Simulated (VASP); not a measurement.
Set up this calculation in VASP 6.6.1, as the native input.

```
Task                   : single point
Functional             : r2SCAN
Potentials or basis    : VASP PAW PBE potentials, release 64 (Ge_d, Br)
Cutoff                 : 520 eV
k mesh                 : 4 × 4 × 4
Occupations            : gaussian, width 0.03 eV
Spin                   : no spin polarisation
Further INCAR settings : ALGO = Normal; EDIFF = 1e-06
```

The structure of GeBr4 lies in POSCAR:

```
GeBr4
1.0
    9.1376530000      0.0000000000      0.0000000000
   -4.5688260000      7.9134390000      0.0000000000
    0.0000000000      0.0000000000      7.2056000000
Ge Br
2 8
Direct
    0.6666670000      0.3333330000      0.6263750000
    0.3333330000      0.6666670000      0.1263750000
    0.6666670000      0.3333330000      0.9457020000
    0.3923580000      0.1961790000      0.5176350000
    0.8038210000      0.6076420000      0.5176350000
    0.8038210000      0.1961790000      0.5176350000
    0.3333330000      0.6666670000      0.4457020000
    0.1961790000      0.3923580000      0.0176350000
    0.1961790000      0.8038210000      0.0176350000
    0.6076420000      0.8038210000      0.0176350000
```

The cell was built by a generator and needn't be a form met in nature.

The input as run:

INCAR

```
ALGO = Normal
EDIFF = 1E-6
ENCUT = 520
ISIF = 2
ISMEAR = 0
KPAR = 4
LASPH = T
LCHARG = F
LMIXTAU = T
LREAL = F
LWAVE = F
METAGGA = R2SCAN
NELM = 150
PREC = Accurate
SIGMA = 0.03
```

KPOINTS

```
k-points
0
Gamma
  4 4 4
```

Potentials or basis: VASP PAW PBE potentials, release 64 (Ge_d, Br).

Command:

```bash
$ cat potpaw_PBE.64/Ge_d/POTCAR potpaw_PBE.64/Br/POTCAR > POTCAR
$ mpirun -np 4 vasp_std > vasp.out
```

Results of the run:

The pressure is -0.8 GPa. The largest force is 0.348 eV/Å and the band gap on the k mesh is 3.40 eV, direct.

Caveat: the PAW data sets were made with another functional, which shifts forces and pressure a little.

It took 5.2 min on 4 MPI ranks on Intel(R) Xeon(R) 6975P-C (Granite Rapids), with other jobs on the host, peak memory 0.78 GiB a rank.
